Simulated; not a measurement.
Theory: DFT PBE, scalar-relativistic, plane waves, PAW. Settings: cutoff 420 eV, Γ-centred meshes spaced at most about 0.3 Å⁻¹, and about 0.25 Å⁻¹ or finer for metals (2π included), Gaussian smearing. No spin polarisation.

All energies are static (0 K, no zero-point motion).

Compare these two cells of ScWSe₂O₂, each relaxed at this level.

A.

```xyz
6
Lattice="-2.6608 2.6608 3.8854 2.6608 -2.6608 3.8854 2.6608 2.6608 -3.8854" Properties=species:S:1:pos:R:3 pbc="T T T"
Sc    0.0000    0.0000    0.0000
W     0.0000    0.0000    3.8854
Se    0.0000    2.6608    0.0000
Se    2.6608    0.0000    0.0000
O     0.0000    0.0000    2.0529
O     0.0000    0.0000    5.7178
```

B.

```xyz
6
Lattice="0.0000 3.8111 4.2813 3.6683 0.0000 4.2813 3.6683 3.8111 0.0000" Properties=species:S:1:pos:R:3 pbc="T T T"
Sc    3.6683    3.8111    8.0324
W     3.6683    3.8111    4.7278
Se    3.6683    1.8773    6.1199
Se    3.6683    5.7449    6.1199
O     5.2976    3.8111    3.9334
O     2.0390    3.8111    3.9334
```

**Question.** Which would you expect to be lower, and how large is the difference?

**Answer.** B is lower, by 112 meV/atom. A has space group I4/mmm (No. 139), 18.3 Å³/atom and no gap on its mesh; B has space group Fmm2 (No. 42), 20.0 Å³/atom and no gap. Counting O or Se atoms around Sc and W (for each partner element, those within 1.25 times its shortest distance or 1.15 times the sum of covalent radii, where it is the nearest in units of that sum or under 1.3; a plus sign parts groups by distance over the sum of covalent radii), A has Sc 6, W 2+4 and B has Sc 6, W 4. The lower one is the more open, so pressure narrows the difference. Both come from invented guesses.

These runs have no spin–orbit coupling, which can matter for W. In I4/mmm, Fmm2 an odd number of electrons in the primitive cell allows no gap without spin; a larger cell or a magnetic state could open one. A magnetic state wasn't ruled out in cells without spin, among them I4/mmm, Fmm2. Cells relaxed within their symmetry can be saddle points.
